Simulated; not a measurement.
The calculation used DFT PBE, scalar-relativistic, plane waves, PAW. All cells share a 420 eV cutoff and Γ-centred k meshes spaced about 0.3 Å⁻¹ or finer (0.25 for metals, 2π included). No spin polarisation.

Temperature and zero-point effects are left out.

Two forms of KMgF₃ were relaxed alike.

1. Space group P6_3/mmc (No. 194), hexagonal, a = 5.898 Å, c = 5.252 Å. Around K lie 6 F at 2.95 Å, 6 F at 3.24 Å and 6 Mg at 3.65 Å; Mg has 6 F at 2.00 Å, 2 Mg at 2.63 Å and 6 K at 3.65 Å; around F lie 2 Mg at 2.00 Å, 2 F at 2.62 Å, 2 K at 2.95 Å, 4 F at 3.03 Å and 2 K at 3.24 Å.

2. Space group P2/m (No. 10), monoclinic, a = 3.109 Å, b = 3.924 Å, c = 5.687 Å, β = 96.2°. K has 6 F at 2.75–2.84 Å, 4 F at 3.07 Å, 2 K at 3.11 Å and 4 Mg at 3.45 Å; Mg has 6 F at 1.96–2.08 Å, 2 Mg at 3.11 Å and 4 K at 3.45 Å; around F on a site of symmetry m lie 2 Mg at 2.06–2.08 Å, 8 F at 2.73–3.11 Å, 2 K at 2.75 Å and 2 K at 3.07 Å; F on a site of symmetry 2/m is surrounded by 2 Mg at 1.96 Å, 2 K at 2.84 Å and 8 F at 2.85–2.86 Å.

Question: Which form is favoured at zero pressure, and by what margin per atom?

Answer: Cell 2 is lower, by 8 meV/atom. Cell 1 has the hexagonal perovskite (2H) type, space group P6_3/mmc (No. 194), 15.8 Å³/atom and a gap of 6.33 eV on its mesh; cell 2 has space group P2/m (No. 10), 13.8 Å³/atom and a gap of 6.37 eV. Counting F atoms around K and Mg (those within 1.25 times the shortest such distance or 1.15 times the sum of covalent radii, 1.27 where that leaves under three; a plus sign parts nearer from farther groups), cell 1 has K 6+6, Mg 6 and cell 2 has K 10, Mg 6. The denser one is the lower, and pressure would at first widen the difference. Both come from trial cells of a structure search, whose lowest cell (cubic perovskite type, Pm-3m, 13.3 Å³/atom) lies 97 meV/atom below the lower of the two. The part of the Crystallography Open Database at hand lists KMgF3 in space group No. 221, which no cell shown has.

Kohn–Sham gaps at this level usually fall short of measured ones. Cells relaxed within their symmetry can be saddle points. Some types were kept out of the candidates beforehand, so the set may lack a known form.

Time and hardware: 3 of the runs behind this (PBE cell relaxation; inputs of 5 to 10 atoms) took 13 s to 2.2 min of wall time each, on one thread of Arm Neoverse N1. Launch command: `dft run input.yaml --threads 1 --pin off --max-ram 2560MiB --backend cpu --events-out ev --progress --plain --runs-dir out`. The hosts were shared, and the program was a development build.
